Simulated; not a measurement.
## SnF3: single run

input.yaml:

```yaml
crystal:
  lattice:
    - [0.013398, 4.012291, -0.002479]
    - [4.001577, 0.013398, -0.008288]
    - [2.015602, 2.015271, -3.944011]
  atoms:
    - { symbol: Sn, position: [0.025481, 0.96757, 0.970136] }
    - { symbol: F, position: [0.203212, 0.230698, 0.529522] }
    - { symbol: F, position: [0.829681, 0.753853, 0.479987] }
    - { symbol: F, position: [0.00418, 0.474375, 0.028908] }
kpoints:
  mp_grid: { grid: [5, 5, 5], shift: [0.0, 0.0, 0.0] }
magnetization:
  spin_polarized: false
scf:
  occupations: { method: fermi_dirac, width: 0.0647 }
hamiltonian:
  pseudopotentials: { kind: paw }
  xc: pbe
  dispersion: d4
basis:
  ecutwfc: 420
output:
  forces: true
  stress: true
  eigenvalues: true
```

Launch command:

```bash
dft run input.yaml --threads 1 --pin off --max-ram 2560MiB --backend cpu --events-out ev --progress --plain --runs-dir out
```

Origin of the cell: a cell with a point defect, so it need not be a known compound.

Output (shortened):

```
SCF iter   1: F=—  HF=-8447.748733 eV  Δρ=7.76e-3  dr2=3.62e-2
SCF iter   2: F=—  HF=-8447.743777 eV  Δρ=3.57e-3  dr2=6.00e-3
SCF iter   3: F=—  HF=-8447.744867 eV  Δρ=2.61e-3  dr2=3.48e-3
SCF iter   4: F=—  HF=-8447.744094 eV  Δρ=5.43e-4  dr2=1.79e-4
SCF iter   5: F=—  HF=-8447.744102 eV  Δρ=2.32e-4  dr2=2.89e-5
SCF iter   6: F=—  HF=-8447.744082 eV  Δρ=5.60e-5  dr2=1.64e-6
SCF iter   7: F=—  HF=-8447.744083 eV  Δρ=1.99e-5  dr2=2.50e-7
SCF iter   8: F=-8447.744083 eV  HF=-8447.744083 eV  Δρ=6.70e-6  dr2=2.71e-8
SCF 1 converged in 8 iterations: F = -8447.744083 eV  dr2 = 2.71e-8
SCF converged after 8 iterations
Free energy (F): -8447.744083 eV
Harris-Foulkes:  -8447.744083 eV  (|F-HF|=1.04e-8)
Internal energy: -8447.722732 eV  (E = F + TS)
E sigma→0 (E₀):  -8447.733407 eV
Entropy (-TS):   -0.021351 eV (-5.338 meV/atom)
Fermi energy:    5.659908 eV
--- Per-component energies (eV) ---
  E_band       = -274.843560
  E_kinetic    = 810.399710
  E_local      = -3115.712182  (includes V_loc(G=0)·N_el)
  E_nonlocal   = 190.935601
  E_hartree    = 1401.569075
  E_xc         = -619.657010
  E_vxc        = -400.199012  (∫ρ·V_xc dr)
  E_paw        = -4744.723007  (= ΣΔE_a)
  E_vpaw       = -563.412915  (= ΣTr[D̂ρ^β])
  E_aug_tail   = 0.006195  (compensation charges beyond the density's cutoff)
  E_ewald      = -2369.967176
  E_disp       = -0.573938  (pairwise vdW)
  E_smearing   = -0.021351  (= −TS)
  Σ components = -8447.744083   (vs F -8447.744083, Δ=0.00e0)
--- Forces (eV/Å), atoms counted from 1 ---
  atom   1  Sn     2.329340     0.537281    -6.223479
  atom   2  F      0.593296    -0.060631     6.672726
  atom   3  F      0.065795    -0.482047    -0.356466
  atom   4  F     -2.988295     0.005828    -0.092748
  max |Σ_I F_I| component: 4.31e-4 eV/Å
--- Stress (GPa, compression-positive) ---
       25.077677      -0.569158       4.725565
       -0.569162       1.062211      -3.905160
        4.725564      -3.905165      29.734610
  P = ⅓ Tr σ = 18.6248 GPa (186.248 kbar)
```

Caveats: no moments, though an odd count or open d shells may carry them; the given cell is far from equilibrium, with atoms too close or a volume far off; the k mesh is coarse if the cell is a metal.

The run took 16 s on 1 thread of Arm Neoverse N1, on a shared host, peak memory 0.38 GiB, from the program's own first density.
